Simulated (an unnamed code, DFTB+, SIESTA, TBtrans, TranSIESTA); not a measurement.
# Transport through H2 in line between two Li chains (relaxed at zero bias, lead layers held)

A study of how the conductance of H2 in line between two Li chains (relaxed at zero bias, lead layers held) changes with the level of theory. The current runs along the third cell vector; the first and last atoms are layers of the leads.

Program: SIESTA 5.4.2, the unnamed code, TranSIESTA 5.4.2, TBtrans 5.4.2 and DFTB+ 25.1. Level of theory: PBE, numerical atomic orbitals (DZP), PseudoDojo norm-conserving files converted to PSML; other levels are named step by step, in the first sound run; inputs show where later runs differ. Results are calculated unless marked as measured.

**1. Starting point**

The cell holds 12 atoms: 10 Li and 2 H. Cell: a = 9.000 Å, b = 9.000 Å, c = 30.650 Å, α = 90.0°, β = 90.0°, γ = 90.0°. Regions: left electrode layer, 3 atoms (3 Li); scattering region, 6 atoms (4 Li and 2 H); right electrode layer, 3 atoms (3 Li). Vacuum lies along a and b. The structure's axis is c.

**2. Relaxing the channel**

The cell was put together by a script, and a conductance hangs on how the channel binds, so the channel relaxes first, in a cell of fixed length. The input lists the atoms that are held; the electrode layers are among them, since they must match the electrode run.

RELAX.fdf reads:

```
SystemLabel RELAX
NumberOfAtoms 12
NumberOfSpecies 2
%block ChemicalSpeciesLabel
  1 3 Li
  2 1 H
%endblock ChemicalSpeciesLabel
LatticeConstant 1.0 Ang
%block LatticeVectors
  9.000000 0.000000 0.000000
  0.000000 9.000000 0.000000
  0.000000 0.000000 30.650400
%endblock LatticeVectors
AtomicCoordinatesFormat Ang
%block AtomicCoordinatesAndAtomicSpecies
  4.500000 4.500000 1.475000 1
  4.500000 4.500000 4.425000 1
  4.500000 4.500000 7.375000 1
  4.500000 4.500000 10.325000 1
  4.500000 4.500000 13.275000 1
  4.500000 4.500000 14.900200 2
  4.500000 4.500000 15.750200 2
  4.500000 4.500000 17.375400 1
  4.500000 4.500000 20.325400 1
  4.500000 4.500000 23.275400 1
  4.500000 4.500000 26.225400 1
  4.500000 4.500000 29.175400 1
%endblock AtomicCoordinatesAndAtomicSpecies
XC.Functional GGA
XC.Authors PBE
PAO.BasisSize DZP
PAO.EnergyShift 0.01 Ry
PAO.SplitNorm 0.15
Mesh.Cutoff 300 Ry
ElectronicTemperature 800 K
Spin non-polarized
MaxSCFIterations 100
SCF.MustConverge false
SCF.DM.Tolerance 0.0002
SCF.H.Tolerance 0.002 eV
SCF.Mixer.Method Pulay
SCF.Mixer.Weight 0.1
SCF.Mixer.History 10
WriteMullikenPop 1
PAO.Polarization.NonPerturbative true
%block kgrid.MonkhorstPack
  1 0 0 0.0
  0 1 0 0.0
  0 0 3 0.0
%endblock kgrid.MonkhorstPack
MD.TypeOfRun Broyden
MD.Steps 40
MD.MaxForceTol 0.05 eV/Ang
MD.MaxDispl 0.15 Ang
Geometry.Must.Converge false
WriteForces true
WriteMDXmol true
%block Geometry.Constraints
  atom [1 -- 3]
  atom [10 -- 12]
%endblock Geometry.Constraints
```

Command:

```
$ OMP_NUM_THREADS=1 mpirun -n 2 siesta RELAX.fdf > relax.out
```

Numbers of over 12 decimals in the logs are rounded to 6 here.

What it wrote:

```text
[set-up: chosen lines alone; mixer, timer, moment and ruler lines and repeats of a warning are left out throughout]
                           *  WELCOME TO SIESTA  *
reinit: Reading from file RELAX.fdf
reinit: System Label: RELAX
Semicore shell(s) with  2 electrons included in the valence for Li
%block PAO.Basis                 # Define Basis set
# WARNING: This information might be incomplete!
Li                    3                    # Species label, number of l-shells
 n=1   0   1                         # n, l, Nzeta
   2.447
   1.000
 n=2   0   2                         # n, l, Nzeta
   8.986      6.783
   1.000      1.000
 n=2   1   1                         # n, l, Nzeta
   8.986
   1.000
H                     2                    # Species label, number of l-shells
 n=1   0   2                         # n, l, Nzeta
   5.233      3.529
   1.000      1.000
 n=2   1   1                         # n, l, Nzeta
   5.233
   1.000
%endblock PAO.Basis
siesta: System type = bulk
initatomlists: Number of atoms, orbitals, and projectors:     12    70    90
redata: Spin configuration                          = none
redata: Mesh Cutoff                                 =   300.0000 Ry
redata: Max. number of SCF Iter                     =      100
Total number of electrons:    32.000000
siesta: k-grid: Number of k-points = 2
  [ 1 -- 3 ]
  [ 10 -- 12 ]
                        Begin Broyden opt. move =      0
Attempting to read DM from file... Failed...
InitMesh: MESH = 96 x 96 x 320 = 2949120
InitMesh: Mesh cutoff (required, used) =   300.000   301.252 Ry
[...]
iscf     Eharris(eV)        E_KS(eV)     FreeEng(eV)     dDmax    Ef(eV) dHmax(eV)
   scf:    1    -1980.982617    -1977.521159    -1977.641084  0.907977 -3.619836  3.706677
   scf:    2    -1977.737508    -1977.688896    -1977.803999  0.039117 -3.562575  1.443058
   scf:    3    -1977.677608    -1977.728324    -1977.842532  0.031112 -3.518898  2.117397
   scf:    4    -1977.822725    -1977.784645    -1977.896255  0.023322 -3.445264  1.015135
   scf:    5    -1977.821932    -1977.808731    -1977.919390  0.045402 -3.316386  0.175114
   scf:    6    -1977.817091    -1977.816107    -1977.928493  0.017644 -3.262771  0.084240
   scf:    7    -1977.815089    -1977.816057    -1977.928125  0.003949 -3.249608  0.116348
   scf:    8    -1977.811047    -1977.815104    -1977.927469  0.007041 -3.253638  0.118127
   scf:    9    -1977.815231    -1977.816282    -1977.928495  0.005585 -3.246821  0.082129
   scf:   10    -1977.816706    -1977.816527    -1977.928700  0.000839 -3.247118  0.042432
   scf:   11    -1977.816583    -1977.816631    -1977.928737  0.000903 -3.246762  0.030138
   scf:   12    -1977.816267    -1977.816505    -1977.928726  0.000817 -3.247384  0.034639
[... 110 or more further cycles, with the geometry moves between them ...]
   scf:   10    -1978.222431    -1978.222480    -1978.332349  0.000222 -3.260614  0.004758
   scf:   11    -1978.222456    -1978.222469    -1978.332352  0.000088 -3.261132  0.001807
SCF Convergence by DM+H criterion
max |DM_out - DM_in|         :     0.0000883421
max |H_out - H_in|      (eV) :     0.0018069631
SCF cycle converged after 11 iterations
[...]
siesta: E_KS(eV) =            -1978.2225
[...]
Max    0.165095    constrained
[...]
Begin Broyden opt. move =     10
[...]
InitMesh: MESH = 96 x 96 x 320 = 2949120
InitMesh: Mesh cutoff (required, used) =   300.000   301.252 Ry
[...]
iscf     Eharris(eV)        E_KS(eV)     FreeEng(eV)     dDmax    Ef(eV) dHmax(eV)
   scf:    1    -1978.530585    -1978.151393    -1978.254914  0.023622 -3.268623  1.171925
   scf:    2    -1909.484227    -1955.685090    -1955.823147  0.214681 -3.156008 17.413015
   scf:    3    -1979.221455    -1978.235045    -1978.340549  0.211931 -3.266130  0.257978
   scf:    4    -1978.238120    -1978.237458    -1978.343970  0.002237 -3.265421  0.072165
   scf:    5    -1978.235909    -1978.237004    -1978.344913  0.003327 -3.264523  0.036358
   scf:    6    -1978.236578    -1978.236800    -1978.344898  0.000485 -3.263478  0.021281
   scf:    7    -1978.237131    -1978.236982    -1978.344928  0.000316 -3.263393  0.009028
   scf:    8    -1978.237130    -1978.237064    -1978.344906  0.000209 -3.262950  0.020939
   scf:    9    -1978.236822    -1978.236956    -1978.344929  0.000304 -3.262896  0.002093
   scf:   10    -1978.236993    -1978.236975    -1978.344930  0.000036 -3.262936  0.001082
SCF Convergence by DM+H criterion
max |DM_out - DM_in|         :     0.0000359281
max |H_out - H_in|      (eV) :     0.0010824307
SCF cycle converged after 10 iterations
[...]
siesta: E_KS(eV) =            -1978.2370
[...]
Max    0.025210    constrained
[...]
outcoor: Relaxed atomic coordinates (Ang):
[...]
siesta: Final energy (eV):
siesta:  Band Struct. =   -1087.805920
siesta:       Kinetic =    1439.495724
siesta:       Hartree =     935.985406
siesta:         Edftu =       0.000000
siesta:       Eso     =       0.000000
siesta:    Ext. field =       0.000000
siesta:         Exch. =    -437.441180
siesta:         Corr. =     -22.221917
siesta:     Bulk bias =       0.000000
siesta:   Exch.-corr. =    -459.663097
siesta:  Ion-electron =   -3808.650700
siesta:       Ion-ion =     -85.404308
siesta:       Ekinion =       0.000000
siesta: D3 dispersion =       0.000000
siesta:         Total =   -1978.236975
siesta:         Fermi =      -3.262936
siesta: Atomic forces (eV/Ang):
siesta:      1    0.000000   -0.000000   -0.024451
siesta:      2   -0.000000    0.000000    0.039264
siesta:      3    0.000000   -0.000000   -0.194647
siesta:      4   -0.000000    0.000000   -0.000639
siesta:      5    0.000000    0.000000   -0.025208
siesta:      6   -0.000000   -0.000000    0.021138
siesta:      7    0.000000   -0.000000   -0.021138
siesta:      8   -0.000000    0.000000    0.025210
siesta:      9   -0.000000    0.000000    0.000638
siesta:     10   -0.000000    0.000000    0.194647
siesta:     11    0.000000   -0.000000   -0.039264
siesta:     12   -0.000000    0.000000    0.024450
siesta: ----------------------------------------
siesta:    Tot   -0.000000    0.000000   -0.000000
[...]
WARNING: BASIS_ENTHALPY and BASIS_HARRIS_ENTHALPY files are deprecated. They will be removed in future releases.
[...]
Mulliken Atomic Populations:
Atom #   charge [q] valence [e]  Species
     1     0.000219    2.999781  Li
     2    -0.009690    3.009690  Li
     3    -0.012495    3.012495  Li
     4     0.083574    2.916426  Li
     5    -0.037276    3.037276  Li
     6    -0.024333    1.024333  H
     7    -0.024334    1.024334  H
     8    -0.037275    3.037275  Li
     9     0.083574    2.916426  Li
    10    -0.012495    3.012495  Li
    11    -0.009690    3.009690  Li
    12     0.000219    2.999781  Li
--------------------
 Total     0.000000
[...]
Job completed
Job completed
```

Relaxation path:

```csv
step,energy less that of the first step (eV)
1,0.0000
2,-0.0826
3,-0.1636
4,-0.3657
5,-0.2384
6,-0.3758
7,-0.3553
8,-0.2453
9,-0.2331
10,-0.4059
```

The atoms that moved most (Å):

```csv
atom,dx,dy,dz,length
Li5,0.000,0.000,-0.375,0.375
Li8,0.000,0.000,0.375,0.375
Li4,0.000,0.000,-0.147,0.147
Li9,0.000,0.000,0.147,0.147
H7,0.000,0.000,-0.010,0.010
H6,0.000,0.000,0.010,0.010
```

The relaxed structure:

```cif
data_structure
_symmetry_space_group_name_H-M 'P 1'
_symmetry_Int_Tables_number 1
_cell_length_a 9.0000
_cell_length_b 9.0000
_cell_length_c 30.6504
_cell_angle_alpha 90.000
_cell_angle_beta 90.000
_cell_angle_gamma 90.000
_cell_volume 2482.68
loop_
_atom_site_label
_atom_site_type_symbol
_atom_site_fract_x
_atom_site_fract_y
_atom_site_fract_z
_atom_site_occupancy
Li1 Li 0.50000 0.50000 0.04812 1
Li2 Li 0.50000 0.50000 0.14437 1
Li3 Li 0.50000 0.50000 0.24062 1
Li4 Li 0.50000 0.50000 0.33208 1
Li5 Li 0.50000 0.50000 0.42088 1
H6 H 0.50000 0.50000 0.48647 1
H7 H 0.50000 0.50000 0.51353 1
Li8 Li 0.50000 0.50000 0.57912 1
Li9 Li 0.50000 0.50000 0.66792 1
Li10 Li 0.50000 0.50000 0.75938 1
Li11 Li 0.50000 0.50000 0.85563 1
Li12 Li 0.50000 0.50000 0.95188 1
```

Numbers from this step:

```yaml
free_energy: -1978.3449 eV
fermi_energy: -3.263 eV
orbitals: 70
largest_force_component_on_a_free_atom: 0.02521 eV/Å
geometry_steps: 11
```

The path lists 10 of the run's 11 geometries; the energy of the last one is missing from the table. From the first geometry to the last the energy changes by -0.420 eV.

**3. The same cell by plane waves**

This step: PBE, plane waves with PAW; transmission by layers (unnamed code).

Plane waves have no basis tied to the atoms, so this run checks the orbital bases from outside. It uses PAW potentials and a periodic cell whose end atoms stand for the leads. Level: PBE, plane waves with PAW; transmission by layers.

input.yaml reads:

```yaml
crystal:
  lattice:
    - [9.0, 0.0, 0.0]
    - [0.0, 9.0, 0.0]
    - [0.0, 0.0, 30.6504]
  atoms:
    - { symbol: Li, position: [0.5000000001, 0.5000000001, 0.0481233524] }
    - { symbol: Li, position: [0.5000000001, 0.5000000001, 0.1443700572] }
    - { symbol: Li, position: [0.5000000001, 0.5000000001, 0.240616762] }
    - { symbol: Li, position: [0.4999999993, 0.5000000056, 0.3320766991] }
    - { symbol: Li, position: [0.5000000006, 0.4999999996, 0.4208813876] }
    - { symbol: H, position: [0.5000000001, 0.5000000001, 0.486469895] }
    - { symbol: H, position: [0.5000000001, 0.5000000001, 0.5135300948] }
    - { symbol: Li, position: [0.5000000001, 0.4999999993, 0.579118592] }
    - { symbol: Li, position: [0.5000000005, 0.4999999985, 0.6679232999] }
    - { symbol: Li, position: [0.5000000001, 0.5000000001, 0.7593832382] }
    - { symbol: Li, position: [0.5000000001, 0.5000000001, 0.855629943] }
    - { symbol: Li, position: [0.5000000001, 0.5000000001, 0.9518766478] }
kpoints:
  mp_grid: { grid: [1, 1, 3] }
hamiltonian:
  xc: pbe
scf:
  occupations: { method: fermi_dirac, width: 0.05 }
output:
  transmission:
    leads: [[0, 1]]
    e_range: [-2.0, 2.0]
    de: 0.05
    kmesh: [1, 1]
    reduced_basis: true
  write_potential: true
  write_density: true
  volumetric_format: npy
```

Command:

```
$ dft run input.yaml --threads 2 --pin off --max-ram 4096MiB --backend cpu --events-out ev --progress --plain --runs-dir out
```

What it wrote:

```text
Engine: dft, x86_64-unknown-linux-gnu
Pseudopotentials: kind: paw
Pseudopotential: Li, paw, valence charge 3, recommended cutoff 420 eV (normal), Li.paw
Pseudopotential: H, paw, valence charge 1, recommended cutoff 420 eV (normal), H.paw
Functional definition: PBE
  parameter kappa = 0.804
  parameter beta = 0.066725
  exchange = pbe_x(kappa = kappa, mu = beta*pi^2/3)
  correlation = pbe_c(beta = beta)
Crystal: 12 atoms, lattice volume = 2482.682 Å³
Basis set: ecut = 420 eV, 48443 PW (Γ)
Bands: 28, of which v1, the nominal top of the filled ones, is band 16 counted from 1 (15 counted from 0)
Symmetry: 16 space group operations
Space group: P4/mmm (ITA 123), of the structure as read, at distance tolerance 1.4e-4 Å
k-points: 2 of 3
Non-local potential: Li, projectors of the file, l = 0: 3, l = 1: 2, l = 2: 1
Non-local potential: H, projectors of the file, l = 0: 2, l = 1: 1
PAW form: soft (Blöchl's): semilocal exchange-correlation on the pseudo side does not see the compensation charge
PAW one-centre angular grid: Li, 110 points (default); XC on 64 Gauss nodes
PAW one-centre angular grid: H, 110 points (default); XC on 64 Gauss nodes
Initial density: superposition of atomic densities (neutral atoms: chi_scale 0, normalization atom), corrected by the library's trained network
Initial wavefunctions: pseudopotential atomic-orbital guess
Functional: x = pbe(κ = 0.804, μ = 0.219515), c = pbe(β = 0.066725)
SCF iter   1: F=—  HF=-2067.846580 eV  |F-HF|=—  |Δ(HF+E_count)|=         —  Δρ=1.72e-3  dr2=7.13e-1  ethr=1.77e-3  ⟨swp⟩=14.0  Hψ=441  notcnv=0
preconditioner: auto → LDOS  [insulator: Δε(μ)=0.231 eV  Ē_g=1.810 eV  σ=0.050 eV  W_gap=0.82  n_scr=92 (ndim 8)  ℏωp=2.4 eV  f_vac=0.565  D(μ)=3.91/eV (n_scr^D=4)  ε∞_Penn≈2.7  β→1.0]
SCF iter   2: F=—  HF=-2067.763802 eV  |F-HF|=—  |Δ(HF+E_count)|=   8.28e-2  Δρ=1.50e-3  dr2=4.55e-1  ethr=1.77e-3  ⟨swp⟩=3.0  Hψ=115  notcnv=0  defer=4
SCF iter   3: F=—  HF=-2067.755326 eV  |F-HF|=—  |Δ(HF+E_count)|=   8.48e-3  Δρ=4.02e-4  dr2=1.70e-2  ethr=1.42e-3  ⟨swp⟩=3.0  Hψ=99  notcnv=0  defer=1
SCF iter   4: F=—  HF=-2067.755405 eV  |F-HF|=—  |Δ(HF+E_count)|=   7.94e-5  Δρ=2.71e-4  dr2=7.13e-3  ethr=5.30e-5  ⟨swp⟩=2.5  Hψ=75  notcnv=0  defer=2
SCF iter   5: F=—  HF=-2067.755737 eV  |F-HF|=—  |Δ(HF+E_count)|=   3.32e-4  Δρ=1.30e-4  dr2=2.04e-3  ethr=2.23e-5  ⟨swp⟩=1.0  Hψ=54  notcnv=0  defer=2
SCF iter   6: F=—  HF=-2067.755767 eV  |F-HF|=—  |Δ(HF+E_count)|=   3.00e-5  Δρ=3.31e-5  dr2=1.17e-4  ethr=6.37e-6  ⟨swp⟩=1.0  Hψ=54  notcnv=0  defer=2
SCF iter   7: F=—  HF=-2067.755788 eV  |F-HF|=—  |Δ(HF+E_count)|=   2.12e-5  Δρ=5.38e-6  dr2=2.21e-6  ethr=3.64e-7  ⟨swp⟩=2.0  Hψ=63  notcnv=0  defer=2
SCF iter   8: F=—  HF=-2067.755835 eV  |F-HF|=—  |Δ(HF+E_count)|=   4.68e-5  Δρ=2.60e-6  dr2=6.89e-7  ethr=6.92e-9  ⟨swp⟩=2.0  Hψ=71  notcnv=0  defer=2
SCF iter   9: F=—  HF=-2067.755835 eV  |F-HF|=—  |Δ(HF+E_count)|=   1.08e-7  Δρ=1.14e-6  dr2=1.20e-7  ethr=2.15e-9  ⟨swp⟩=2.0  Hψ=62  notcnv=0  defer=2
SCF iter  10: F=-2067.755835 eV  HF=-2067.755835 eV  |F-HF|=8.39e-10  |Δ(HF+E_count)|=   3.65e-9  Δρ=2.06e-7  dr2=2.15e-9  ethr=3.13e-10  ⟨swp⟩=13.5  Hψ=219  notcnv=0
SCF 1 converged in 10 iterations: F = -2067.755835 eV  dr2 = 2.15e-9
  greatest PAW one-centre occupation: 1.000 electrons in one spin orbital (limit 2), on the Li atom at site 7 (counted from 0), in its partial waves of l = 0
transmission: 39 of 234 steps passed
transmission: 78 of 234 steps passed
[...]
transmission: 234 of 234 steps passed
WARN: The output density's exchange-correlation potential varies sharply where the density is thin. Do not read a vacuum level from v_tot or v_xc, or from such a field of the output density. On a cell that repeats whose density bears no net charge and no dipole along the vacuum's axis use v_es (v_loc + v_h of the components); under efield.dipole_correction with no amplitude use v_es + v_field, which holds any externa [...]
SCF converged after 10 iterations
Free energy (F): -2067.755835 eV
Harris-Foulkes:  -2067.755835 eV  (|F-HF|=8.39e-10)
Internal energy: -2067.699833 eV  (E = F + TS)
E sigma→0 (E₀):  -2067.727834 eV
Entropy (-TS):   -0.056003 eV (-4.667 meV/atom)
Fermi energy:    -2.787871 eV
--- Per-component energies (eV) ---
  E_band       = -1069.780220
  E_kinetic    = 225.293237
  E_local      = -2382.079524  (includes V_loc(G=0)·N_el)
  E_nonlocal   = -329.362193
  E_hartree    = 838.440065
  E_xc         = -104.684354
  E_vxc        = -134.218529  (∫ρ·V_xc dr)
  E_paw        = -210.656904  (= ΣΔE_a)
  E_vpaw       = -126.290672  (= ΣTr[D̂ρ^β])
  E_aug_tail   = -0.002242  (compensation charges beyond the density's cutoff)
  E_ewald      = -104.647917
  E_smearing   = -0.056003  (= −TS)
  E_closure    = -0.000000  (closes the sum)
  Σ components = -2067.755835   (vs F -2067.755835, Δ=0.00e0)
--- Band table (eV) ---
  k-point 0: bands = [... 12 lower, -3.5290, -3.3515, -3.2011, -2.8529, -2.7295, -2.2087, -2.0994, -1.5797, ... 8 higher]
  k-point 1: bands = [... 12 lower, -3.5073, -3.3840, -3.1493, -2.9472, -2.6117, -2.3605, -1.9313, -1.7281, ... 8 higher]
--- Transmission ---
  basis      : 717 plane waves across, 39 finite elements along
  points     : 1, standing for a mesh of 1 x 1
  energies   : 81 from -2.000000 to 2.000000 eV about the Fermi level, 0.050000 eV apart; the leads are filled to 0.000000 eV, and channels, transmission and decay are at 0.000000 eV
  crystal 0  : Li1, at the sites [0, 1], period 2.9500 Å, over 17.70 Å; its Hamiltonian steps by up to 9.6 meV
    offset         : up to 0.0000 Å between an atom of the period and one for which it stands
    channels       : 1.000000e0 a spin
    conductance    : none, the energies end too early or step too widely for 300 K: set another output.transmission.e_range or a lower de, or, where they end at an eighth of basis.ecutwfc, a higher one
  junction   : crystal 0 to crystal 0, -0.00 to 27.70 Å
    transmission   : 5.784009e-1 a spin
    error estimate : 2.718773e-5 a spin from the reduction of the transverse basis, at the most 1.147889e-3 at 1.500000 eV
    conductance    : none, the energies end too early or step too widely for 300 K: set another output.transmission.e_range or a lower de, or, where they end at an eighth of basis.ecutwfc, a higher one
```

Wall time 67 s (2 threads); peak memory 1.8 GiB.

Reading the cycles: dr2 is the Hartree energy of the density residual (eV), the measure of convergence; HF is the Harris–Foulkes estimate of the energy, which meets the free energy F at convergence.

Numbers from this step:

```
free energy                     : -2067.7558 eV
transmission at the Fermi level : 0.5784
```

One spin. The transmission by energy, zero at the Fermi level:

energy (eV), transmission and a bar:
```
    -2.00       0.00 
    -1.90       0.00 
    -1.80       0.00 
    -1.70       0.00 
    -1.55       0.00 
    -1.45       0.00 
    -1.35       0.00 
    -1.25       0.00 
    -1.15       0.00 
    -1.05       0.00 
    -0.90       0.00 
    -0.80       0.00 
    -0.75       0.30 #######
    -0.70       0.15 ####
    -0.60       0.14 ###
    -0.50       0.16 ####
    -0.40       0.20 #####
    -0.25       0.33 ########
    -0.15       0.45 ###########
    -0.05       0.55 #############
     0.00       0.58 ##############
     0.05       0.59 ##############
     0.15       0.57 ##############
     0.25       0.55 #############
     0.40       0.57 #############
     0.50       0.63 ###############
     0.60       0.72 #################
     0.70       0.83 ####################
     0.80       0.92 ######################
     0.90       0.98 #######################
     1.00       1.00 ########################
     1.05       1.00 ########################
     1.15       0.95 #######################
     1.25       0.85 ####################
     1.35       0.53 #############
     1.45       0.00 
     1.50       1.27 ##############################
     1.55       0.97 #######################
     1.70       0.86 ####################
     1.80       0.94 ######################
     1.90       1.04 #########################
     2.00       1.13 ###########################
```

One spin. Table of open channels of the lead by energy, zero at the Fermi level:

```csv
energy (eV),open channels of the lead
-2.00,0
-1.90,0
-1.80,0
-1.70,0
-1.55,0
-1.45,0
-1.35,0
-1.25,0
-1.15,0
-1.05,0
-0.90,0
-0.80,0
-0.70,1
-0.60,1
-0.50,1
-0.40,1
-0.25,1
-0.15,1
-0.05,1
0.00,1
0.05,1
0.15,1
0.25,1
0.40,1
0.50,1
0.60,1
0.70,1
0.80,1
0.90,1
1.05,1
1.15,1
1.25,1
1.35,1
1.45,0
1.55,2
1.70,2
1.80,2
1.90,2
2.00,2
```

The transmission at the Fermi level is 0.578.

The transmission at the Fermi level comes to 0.578.

[end of part 1 of 5]

[Logs are printed without paths, hosts, clocks, repeated set-up lines and the standing remarks that a program may print on its own settings, such as how far it seeks lower states.]

[Hosts, paths, dates, database ids (printed as entryN), source tags and the programs' standing remarks are cut or masked in the printed files.]

[The hand estimate by Mott's formula is printed only where it lies within 25 % of the full integral.]
